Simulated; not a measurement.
Input, command and steps of a relaxation.

```yaml
crystal:
  lattice:
    - [5.4106186358, 0.0, 0.0]
    - [0.0, 5.4106186358, 0.0]
    - [0.0, 0.0, 5.4106186358]
  atoms:
    - { symbol: H, position: [0.844, 0.844, 0.844] }
    - { symbol: H, position: [0.656, 0.156, 0.344] }
    - { symbol: H, position: [0.344, 0.656, 0.156] }
    - { symbol: H, position: [0.156, 0.344, 0.656] }
    - { symbol: Cl, position: [0.15, 0.15, 0.15] }
    - { symbol: Cl, position: [0.35, 0.85, 0.65] }
    - { symbol: Cl, position: [0.65, 0.35, 0.85] }
    - { symbol: Cl, position: [0.85, 0.65, 0.35] }
basis:
  ecutwfc: 420
kpoints:
  mp_grid: { grid: [4, 4, 4] }
hamiltonian:
  xc: pbe
scf:
  occupations: { method: gaussian, width: 0.1 }
  lower_state_search: "off"
output:
  forces: true
  stress: true
  eigenvalues: true
relax:
  adjacent_minimum: "off"
  f_tol: 0.04
  max_steps: 70
  cell: { stress_tol: 0.4 }
```

```bash
dft run input.yaml --threads 1 --pin off --max-ram 2560MiB --backend cpu --events-out ev --progress --plain --runs-dir out
```

The calculation used an electronic-structure code, DFT PBE, scalar-relativistic, plane waves, PAW.

Of 11 frames 10 are shown, positions in Å and forces in eV/Å; the SCF threshold varies from step to step. Steps run on the plane waves of an earlier cell, with a Pulay correction in the pressure. The basis is chosen afresh for the last frame, the zero of the energies, and at times for earlier ones too; energy and pressure step there, also at an unchanged geometry.

```xyz
8
Lattice="5.4106 0.0000 0.0000 0.0000 5.4106 0.0000 0.0000 0.0000 5.4106" Properties=species:S:1:pos:R:3:forces:R:3 pbc="T T T" step=1 free_energy_over_end_meV_per_atom=1453.43 pressure_GPa=-6.45
H     4.5666    4.5666    4.5666   -0.1174   -0.1174   -0.1174
H     3.5494    0.8441    1.8613    0.1174    0.1174   -0.1174
H     1.8613    3.5494    0.8441   -0.1174    0.1174    0.1174
H     0.8441    1.8613    3.5494    0.1174   -0.1174    0.1174
Cl    0.8116    0.8116    0.8116    0.1518    0.1518    0.1518
Cl    1.8937    4.5990    3.5169   -0.1518   -0.1518    0.1518
Cl    3.5169    1.8937    4.5990    0.1518   -0.1518   -0.1518
Cl    4.5990    3.5169    1.8937   -0.1518    0.1518   -0.1518
8
Lattice="5.1452 0.0000 0.0000 0.0000 5.1452 0.0000 0.0000 0.0000 5.1452" Properties=species:S:1:pos:R:3:forces:R:3 pbc="T T T" step=2 free_energy_over_end_meV_per_atom=1306.79 pressure_GPa=-6.19
H     4.3045    4.3045    4.3045   -0.1627   -0.1627   -0.1627
H     3.4132    0.8407    1.7319    0.1627    0.1627   -0.1627
H     1.7319    3.4132    0.8407   -0.1627    0.1627    0.1627
H     0.8407    1.7319    3.4132    0.1627   -0.1627    0.1627
Cl    0.8207    0.8207    0.8207    0.5428    0.5428    0.5428
Cl    1.7519    4.3245    3.3933   -0.5428   -0.5428    0.5428
Cl    3.3933    1.7519    4.3245    0.5428   -0.5428   -0.5428
Cl    4.3245    3.3933    1.7519   -0.5428    0.5428   -0.5428
8
Lattice="4.9690 0.0000 0.0000 0.0000 4.9690 0.0000 0.0000 0.0000 4.9690" Properties=species:S:1:pos:R:3:forces:R:3 pbc="T T T" step=3 free_energy_over_end_meV_per_atom=1110.67 pressure_GPa=-6.53
H     4.1211    4.1211    4.1211    0.0854    0.0854    0.0854
H     3.3323    0.8478    1.6367   -0.0854   -0.0854    0.0854
H     1.6367    3.3323    0.8478    0.0854   -0.0854   -0.0854
H     0.8478    1.6367    3.3323   -0.0854    0.0854   -0.0854
Cl    0.8964    0.8964    0.8964    0.9943    0.9943    0.9943
Cl    1.5881    4.0726    3.3809   -0.9943   -0.9943    0.9943
Cl    3.3809    1.5881    4.0726    0.9943   -0.9943   -0.9943
Cl    4.0726    3.3809    1.5881   -0.9943    0.9943   -0.9943
8
Lattice="4.8577 0.0000 0.0000 0.0000 4.8577 0.0000 0.0000 0.0000 4.8577" Properties=species:S:1:pos:R:3:forces:R:3 pbc="T T T" step=4 free_energy_over_end_meV_per_atom=885.01 pressure_GPa=-6.91
H     4.0333    4.0333    4.0333    0.4827    0.4827    0.4827
H     3.2533    0.8245    1.6044   -0.4827   -0.4827    0.4827
H     1.6044    3.2533    0.8245    0.4827   -0.4827   -0.4827
H     0.8245    1.6044    3.2533   -0.4827    0.4827   -0.4827
Cl    0.9778    0.9778    0.9778    1.3073    1.3073    1.3073
Cl    1.4510    3.8799    3.4067   -1.3073   -1.3073    1.3073
Cl    3.4067    1.4510    3.8799    1.3073   -1.3073   -1.3073
Cl    3.8799    3.4067    1.4510   -1.3073    1.3073   -1.3073
8
Lattice="4.7699 0.0000 0.0000 0.0000 4.7699 0.0000 0.0000 0.0000 4.7699" Properties=species:S:1:pos:R:3:forces:R:3 pbc="T T T" step=5 free_energy_over_end_meV_per_atom=607.41 pressure_GPa=-6.55
H     3.9945    3.9945    3.9945    0.7650    0.7650    0.7650
H     3.1604    0.7754    1.6095   -0.7650   -0.7650    0.7650
H     1.6095    3.1604    0.7754    0.7650   -0.7650   -0.7650
H     0.7754    1.6095    3.1604   -0.7650    0.7650   -0.7650
Cl    1.0613    1.0613    1.0613    1.3980    1.3980    1.3980
Cl    1.3237    3.7086    3.4462   -1.3980   -1.3980    1.3980
Cl    3.4462    1.3237    3.7086    1.3980   -1.3980   -1.3980
Cl    3.7086    3.4462    1.3237   -1.3980    1.3980   -1.3980
8
Lattice="4.6456 0.0000 0.0000 0.0000 4.6456 0.0000 0.0000 0.0000 4.6456" Properties=species:S:1:pos:R:3:forces:R:3 pbc="T T T" step=7 free_energy_over_end_meV_per_atom=108.90 pressure_GPa=0.47
H     4.0305    4.0305    4.0305    0.5093    0.5093    0.5093
H     2.9379    0.6151    1.7077   -0.5093   -0.5093    0.5093
H     1.7077    2.9379    0.6151    0.5093   -0.5093   -0.5093
H     0.6151    1.7077    2.9379   -0.5093    0.5093   -0.5093
Cl    1.2283    1.2283    1.2283    0.5400    0.5400    0.5400
Cl    1.0945    3.4173    3.5511   -0.5400   -0.5400    0.5400
Cl    3.5511    1.0945    3.4173    0.5400   -0.5400   -0.5400
Cl    3.4173    3.5511    1.0945   -0.5400    0.5400   -0.5400
8
Lattice="4.7362 0.0000 0.0000 0.0000 4.7362 0.0000 0.0000 0.0000 4.7362" Properties=species:S:1:pos:R:3:forces:R:3 pbc="T T T" step=8 free_energy_over_end_meV_per_atom=17.54 pressure_GPa=0.90
H     4.2088    4.2088    4.2088    0.1869    0.1869    0.1869
H     2.8955    0.5274    1.8407   -0.1869   -0.1869    0.1869
H     1.8407    2.8955    0.5274    0.1869   -0.1869   -0.1869
H     0.5274    1.8407    2.8955   -0.1869    0.1869   -0.1869
Cl    1.3234    1.3234    1.3234    0.1724    0.1724    0.1724
Cl    1.0447    3.4127    3.6915   -0.1724   -0.1724    0.1724
Cl    3.6915    1.0447    3.4127    0.1724   -0.1724   -0.1724
Cl    3.4127    3.6915    1.0447   -0.1724    0.1724   -0.1724
8
Lattice="4.8470 0.0000 0.0000 0.0000 4.8470 0.0000 0.0000 0.0000 4.8470" Properties=species:S:1:pos:R:3:forces:R:3 pbc="T T T" step=9 free_energy_over_end_meV_per_atom=0.14 pressure_GPa=-0.50
H     4.3675    4.3675    4.3675   -0.0010   -0.0010   -0.0010
H     2.9029    0.4795    1.9440    0.0010    0.0010   -0.0010
H     1.9440    2.9029    0.4795   -0.0010    0.0010    0.0010
H     0.4795    1.9440    2.9029    0.0010   -0.0010    0.0010
Cl    1.4033    1.4033    1.4033    0.0631    0.0631    0.0631
Cl    1.0201    3.4436    3.8268   -0.0631   -0.0631    0.0631
Cl    3.8268    1.0201    3.4436    0.0631   -0.0631   -0.0631
Cl    3.4436    3.8268    1.0201   -0.0631    0.0631   -0.0631
8
Lattice="4.8568 0.0000 0.0000 0.0000 4.8568 0.0000 0.0000 0.0000 4.8568" Properties=species:S:1:pos:R:3:forces:R:3 pbc="T T T" step=10 free_energy_over_end_meV_per_atom=-0.76 pressure_GPa=0.10
H     4.3705    4.3705    4.3705   -0.0071   -0.0071   -0.0071
H     2.9148    0.4864    1.9420    0.0071    0.0071   -0.0071
H     1.9420    2.9148    0.4864   -0.0071    0.0071    0.0071
H     0.4864    1.9420    2.9148    0.0071   -0.0071    0.0071
Cl    1.4288    1.4288    1.4288   -0.0032   -0.0032   -0.0032
Cl    0.9997    3.4281    3.8572    0.0032    0.0032   -0.0032
Cl    3.8572    0.9997    3.4281   -0.0032    0.0032    0.0032
Cl    3.4281    3.8572    0.9997    0.0032   -0.0032    0.0032
8
Lattice="4.8568 0.0000 0.0000 0.0000 4.8568 0.0000 0.0000 0.0000 4.8568" Properties=species:S:1:pos:R:3:forces:R:3 pbc="T T T" step=11 free_energy_over_end_meV_per_atom=0.00 pressure_GPa=0.07
H     4.3705    4.3705    4.3705   -0.0071   -0.0071   -0.0071
H     2.9148    0.4864    1.9420    0.0071    0.0071   -0.0071
H     1.9420    2.9148    0.4864   -0.0071    0.0071    0.0071
H     0.4864    1.9420    2.9148    0.0071   -0.0071    0.0071
Cl    1.4288    1.4288    1.4288   -0.0035   -0.0035   -0.0035
Cl    0.9997    3.4281    3.8572    0.0035    0.0035   -0.0035
Cl    3.8572    0.9997    3.4281   -0.0035    0.0035    0.0035
Cl    3.4281    3.8572    0.9997    0.0035   -0.0035    0.0035
```

The start puts this composition into another compound's structure type, which needn't suit it. At the end the space group is P2_13 (tolerance 0.05 Å).

It took 71 s on 1 thread of Arm Neoverse N1 (shared host), peak memory 0.33 GiB.

The k mesh is coarse.